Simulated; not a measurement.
A crystal relaxed with r2SCAN in a plane-wave code has space group C2/m (No. 12) and a = 12.097 Å, b = 2.986 Å, c = 5.701 Å, β = 103.5°.

```csv
atom,site,x,y,z
Xx,4i,0.3433,0.0000,0.6861
Al,4i,0.4107,0.5000,0.2064
O,4i,0.0096,0.5000,0.7453
O,4i,0.3282,0.5000,0.4303
O,4i,0.1594,0.0000,0.1005
```

With r2SCAN the valence top lies at k = (0.448, -0.458, -1/2) and the conduction bottom at Γ, 4.22 eV higher; the smallest vertical gap, at Γ, is 4.43 eV. With HSE06 the valence top lies at k = (0.448, -0.458, -1/2) and the conduction bottom at Γ, 5.33 eV higher; the smallest vertical gap, at Γ, is 5.54 eV. Meshes: r2SCAN 8×8×6, HSE06 6×6×4. r2SCAN's ε∞ is 3.3, 3.4 and 3.3 along x, y and z.

Task: Which element is Xx?
A. B
B. In
C. Tl
D. Ga

Result: D. Xx is Ga: a 10-atom cell of AlGaO3 built on β-Ga2O3 (relaxed group C2/m). Around Ga lie 6 O at 1.93–2.06 Å; around Al lie 4 O at 1.76–1.79 Å; around O lie 2 Al at 1.76 Å and 1 Ga at 1.96 Å; around O lie 1 Al at 1.79 Å and 3 Ga at 2.03–2.06 Å; around O lie 1 Al at 1.76 Å and 2 Ga at 1.93 Å.

(Calculated; spin-unpolarised; the phase may be known or hypothetical.)

Where an edge lies off the special points, it is a point of the mesh or the k point where a search put PBE's edge or least direct gap, reused for the other functionals, whose own edges may lie a little apart.

Coordinates of k points refer to the reciprocal vectors of the primitive cell of the runs.

The meshes of the hybrids are coarse, so their gaps aren't converged to the digits shown.

For a response run the program warns that the ground state's bands aren't all converged, so ε∞ carries an extra error.

Cost: 7 timed runs behind this (inputs of 10 atoms) took 13 s to 4.7 min of wall time each (median 1.8 min), on 2 threads of AMD EPYC 7R13 (Zen 3), plus one NVIDIA H100 GPU for 3 of the runs. For example: PBE band structure, 13 s on 2 threads; r2SCAN single point, 25 s on 2 threads; PBE relaxation, 68 s on 2 threads; r2SCAN relaxation, 1.8 min on 2 threads; HSE06 single point, 3.7 min on one NVIDIA H100 GPU, with 2 threads. This isn't a like-for-like benchmark. The hosts were shared with other jobs. The program was a development build.
